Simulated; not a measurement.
input.yaml

```yaml
crystal:
  lattice:
    - [2.4390685463, 0.0, 0.0]
    - [0.0, 2.4390685463, 0.0]
    - [0.0, 0.0, 2.4390685463]
  atoms:
    - { symbol: Co, position: [0.0, 0.0, 0.0], spin: 1.89 }
hamiltonian:
  xc: blyp
  pseudopotentials:
    kind: paw
    paw:
      Co: "pseudopotentials/Co.paw"
basis:
  ecutwfc: 420
  fft_grid_basis: typed
kpoints:
  mp_grid: { grid: [15, 15, 15], shift: [0, 0, 0] }
magnetization:
  spin_polarized: true
scf:
  occupations: { method: fermi_dirac, width: 0.05 }
  lower_state_search: "off"
output:
  stress: true
  write_density: true
  write_potential: true
  elf: true
  volumetric_format: npy
```

and its output:

```
Engine: dft, aarch64-unknown-linux-gnu
Pseudopotentials: kind: paw
Pseudopotential: Co, paw, valence charge 17, recommended cutoff 420 eV (normal) 
Functional definition: BLYP
  parameter beta = 0.0042
  parameter a = 0.04918
  parameter b = 0.132
  parameter c = 0.2533
  parameter d = 0.349
  exchange = b88_x(beta = beta)
  correlation = lyp_c(a = a, b = b, c = c, d = d)
Crystal: 1 atoms, lattice volume = 14.510 Å³
Basis set: ecut = 420 eV, 257 PW (Γ), exchange–correlation on 36×36×36 points (8 copies of the dense FFT grid, shifted against one another)
Bands: 14, of which v1, the nominal top of the filled ones, is band 9 counted from 1 (8 counted from 0)
Symmetry: 48 space group operations
Space group: Pm-3m (ITA 221), of the structure as read, at distance tolerance 2.4e-5 Å
Magnetic group: BNS 221.92 (UNI 1594), of the structure as read, at distance tolerance 2.4e-5 Å
k-points: 120 of 3375
Non-local potential: Co, projectors of the file, l = 0: 3, l = 1: 2, l = 2: 3, l = 3: 1
PAW form: soft (Blöchl's): semilocal exchange-correlation on the pseudo side does not see the compensation charge
PAW frozen core: Co, regenerated for the run's functional, and the local potential with it (the file was generated under x = pbe(κ = 0.804, μ = 0.2195149727645171), c = pbe(β = 0.06672455060314922))
PAW one-centre angular grid: Co, 590 points (default); XC on 64 Gauss nodes
Initial density: superposition of atomic densities (chi_scale 0.1, normalization cell)
Starting moments: Σ|m| = 1.89 μB on 1 of 1 site
Initial wavefunctions: pseudopotential atomic-orbital guess
Functional: x = b88, c = lyp
SCF iter   1: F=—  HF=-5133.612592 eV  |F-HF|=—  |Δ(HF+E_count)|=         —  Δρ=5.90e-2 (↑5.90e-2 ↓2.52e-2)  dr2=5.31e-1  dr2_m=1.17e-1  M=1.785 μB ∫|m|=1.806 μB  β_m=1.00  ethr=3.10e-3  ⟨swp⟩=5.2  Hψ=16936  notcnv=0
SCF iter   2: F=—  HF=-5133.557069 eV  |F-HF|=—  |Δ(HF+E_count)|=   5.55e-2  Δρ=1.82e-2 (↑1.78e-2 ↓1.82e-2)  dr2=4.96e-2  dr2_m=2.69e-2  M=1.836 μB ∫|m|=1.894 μB  β_m=1.00  ethr=3.10e-3  ⟨swp⟩=2.0  Hψ=6406  notcnv=0  defer=97
SCF iter   3: F=—  HF=-5133.560515 eV  |F-HF|=—  |Δ(HF+E_count)|=   3.45e-3  Δρ=9.55e-3 (↑7.87e-3 ↓9.55e-3)  dr2=1.76e-2  dr2_m=1.87e-3  M=1.853 μB ∫|m|=1.923 μB  β_m=1.00  ethr=2.92e-4  ⟨swp⟩=1.7  Hψ=3854  notcnv=0  defer=102
SCF iter   4: F=—  HF=-5133.583376 eV  |F-HF|=—  |Δ(HF+E_count)|=   2.29e-2  Δρ=3.06e-3 (↑2.38e-3 ↓3.06e-3)  dr2=1.83e-4  dr2_m=8.99e-4  M=1.866 μB ∫|m|=1.943 μB  β_m=0.30  ethr=1.03e-4  ⟨swp⟩=2.5  Hψ=6393  notcnv=0  defer=102
Mixer restart at iter 4: flushing history
spin-set hold released at iteration 4 (site moments contracting): the magnetisation degrees of freedom join the quasi-Newton model from the next iteration; the mixer history was flushed
SCF iter   5: F=—  HF=-5133.604345 eV  |F-HF|=—  |Δ(HF+E_count)|=   2.10e-2  Δρ=4.00e-3 (↑2.12e-3 ↓4.00e-3)  dr2=4.47e-4  dr2_m=1.18e-3  M=1.873 μB ∫|m|=1.952 μB  β_m=0.65  ethr=1.08e-6  ⟨swp⟩=2.0  Hψ=5205  notcnv=0  defer=102
SCF iter   6: F=—  HF=-5133.629367 eV  |F-HF|=—  |Δ(HF+E_count)|=   2.50e-2  Δρ=5.90e-3 (↑5.90e-3 ↓4.67e-3)  dr2=8.97e-3  dr2_m=7.81e-5  M=1.882 μB ∫|m|=1.970 μB  β_m=0.51  ethr=1.08e-6  ⟨swp⟩=2.9  Hψ=7152  notcnv=0  defer=102
SCF iter   7: F=—  HF=-5133.627728 eV  |F-HF|=—  |Δ(HF+E_count)|=   1.64e-3  Δρ=3.78e-3 (↑8.27e-4 ↓3.78e-3)  dr2=7.94e-4  dr2_m=6.68e-4  M=1.897 μB ∫|m|=1.983 μB  β_m=0.65  ethr=1.08e-6  ⟨swp⟩=2.1  Hψ=7379  notcnv=0  defer=101
SCF iter   8: F=—  HF=-5133.627786 eV  |F-HF|=—  |Δ(HF+E_count)|=   5.85e-5  Δρ=6.26e-4 (↑1.72e-4 ↓6.26e-4)  dr2=1.79e-5  dr2_m=2.08e-5  M=1.898 μB ∫|m|=1.985 μB  β_m=0.82  ethr=1.08e-6  ⟨swp⟩=2.1  Hψ=5184  notcnv=0  defer=98
SCF iter   9: F=—  HF=-5133.627795 eV  |F-HF|=—  |Δ(HF+E_count)|=   8.67e-6  Δρ=4.50e-5 (↑4.50e-5 ↓4.31e-5)  dr2=1.45e-8  dr2_m=2.37e-7  M=1.898 μB ∫|m|=1.985 μB  β_m=0.91  ethr=1.05e-7  ⟨swp⟩=1.9  Hψ=4715  notcnv=0  defer=98
SCF iter  10: F=-5133.627795 eV  HF=-5133.627795 eV  |F-HF|=1.90e-9  |Δ(HF+E_count)|=   1.95e-7  Δρ=7.85e-6 (↑4.30e-6 ↓7.85e-6)  dr2=7.72e-10  dr2_m=4.79e-9  M=1.898 μB ∫|m|=1.985 μB  ethr=8.56e-11  ⟨swp⟩=9.4  Hψ=20434  notcnv=0
SCF 1 converged in 10 iterations: F = -5133.627795 eV  dr2 = 7.72e-10
SCF converged after 10 iterations
Magnetization: 1.8976 μB (9.4488 up, 7.5512 down)
Absolute magnetization: 1.9852 μB (∫|ρ↑−ρ↓|, with the PAW one-centre terms)
Spin contamination: 0.0272 ħ² per cell (⟨S²⟩ above its minimum at these occupations)
Per-site moments (μB) at R_I (Å): [(1.9260196498366342, 1.0061157753487502)]
Free energy (F): -5133.627795 eV
Harris-Foulkes:  -5133.627795 eV  (|F-HF|=1.90e-9)
Internal energy: -5133.613298 eV  (E = F + TS)
E sigma→0 (E₀):  -5133.620547 eV
Entropy (-TS):   -0.014497 eV (-14.497 meV/atom)
Fermi energy:    13.650893 eV
--- Per-component energies (eV) ---
  E_band       = -327.870943
  E_kinetic    = 450.829966
  E_local      = -3330.741785  (includes V_loc(G=0)·N_el)
  E_nonlocal   = 456.617837
  E_hartree    = 1393.950750
  E_xc         = -155.537020
  E_vxc        = -199.823659  (∫ρ·V_xc dr)
  E_paw        = -1528.265683  (= ΣΔE_a)
  E_vpaw       = -492.656671  (= ΣTr[D̂ρ^β])
  E_aug_tail   = 0.000056  (compensation charges beyond the density's cutoff)
  E_ewald      = -2420.474510
  E_core_change = 0.007090  (= ΣΔE_core)
  E_smearing   = -0.014497  (= −TS)
  E_closure    = -0.000000  (closes the sum)
  Σ components = -5133.627795   (vs F -5133.627795, Δ=0.00e0)
--- Stress (GPa, compression-positive) ---
       -8.551738       0.000000       0.000000
        0.000000      -8.551738       0.000000
        0.000000       0.000000      -8.551738
  P = ⅓ Tr σ = -8.5517 GPa (-85.517 kbar)
--- Band table (eV; the first three rows and the last of 240) ---
  k-point 0 ↑: bands = ["-82.3852", "-45.6255", "-45.6255", "-45.6255", "6.1619", "9.7356", "9.7356", "12.3447", "12.3447", "12.3447", "30.8881", "30.8881", "30.8881", "34.6401"]
  k-point 1 ↑: bands = ["-82.3842", "-45.6346", "-45.6248", "-45.6248", "6.2818", "9.7509", "9.7901", "12.3022", "12.3022", "12.3481", "29.4021", "31.0453", "31.0453", "34.6731"]
  k-point 2 ↑: bands = ["-82.3813", "-45.6601", "-45.6227", "-45.6227", "6.6331", "9.7943", "9.9520", "12.1839", "12.1839", "12.3578", "26.9099", "31.5080", "31.5080", "34.7728"]
  k-point 119 ↓: bands = ["-80.0252", "-43.5734", "-43.5732", "-43.5732", "11.6260", "11.6719", "11.6719", "15.0170", "15.0170", "23.4794", "24.1529", "24.1529", "26.5251", "29.8842"]
```

Cost: the BLYP equation of state behind this took 3.2 s of wall time on 2 threads of Arm Neoverse V1. The host was shared, so the time is rough. The program was a development build.
